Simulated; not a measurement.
Free-standing sheet of ZnO (a trial structure of the honeycomb type), cell area 9.266 Å²:

```
Zn O
1.0
     3.27092    0.00000    0.00000
    -1.63546    2.83270    0.00000
     0.00000    0.00000   28.00000
Zn O
1 1
Direct
  0.33333 0.66667 0.50000
  0.66667 0.33333 0.50000
```

Theory: DFT PBE+D3(BJ), scalar-relativistic, plane waves, PAW. Plane waves to 420 eV, a k mesh through Γ of 12×12×1 on the computed 2-atom cell and Gaussian smearing (0.02 eV); no spin polarisation. The sheet is isolated along c (Coulomb cut-off).

In an external field along +c, atoms held, its energy changes by -2.279 meV a cell at +0.2 V/Å and by -2.279 meV at −0.2 V/Å.

**Question.** What dipole and polarisability along c does the sheet have?

**Answer.** ΔE = −pF − αF²/2. The odd part gives p = −[ΔE(+F) − ΔE(−F)]/(2F) = 0.0000 e·Å a cell (none within the accuracy). The even part gives α = −[ΔE(+F) + ΔE(−F)]/F² = 0.1139 e·Å²/V.

**Question.** What thickness does that polarisability stand for?

**Answer.** α/(ε0·A) = 0.1139 × 180.95/9.266 = 2.23 Å. For a slab of thickness t and dielectric constant ε this equals t(1 − 1/ε), so it is the thickness over which the sheet would screen the field wholly.

**Question.** Predict the energy change at +0.35 V/Å.

**Answer.** −p·0.35 − α·0.35²/2 = -6.98 meV; the calculation gives -6.98 meV, so the response is still linear.

Wall times with 2 atoms in the input: PBE+D3(BJ) single point (3 runs), 12 to 18 s each on one thread of Intel Xeon at 2.7 GHz; PBE+D3(BJ) cell relaxation, 59 s on one thread of Intel Xeon at 2.5 GHz (Skylake/Cascade Lake). The times give a sense of scale, and aren't a controlled comparison. The hosts were shared, and the program was a development build.
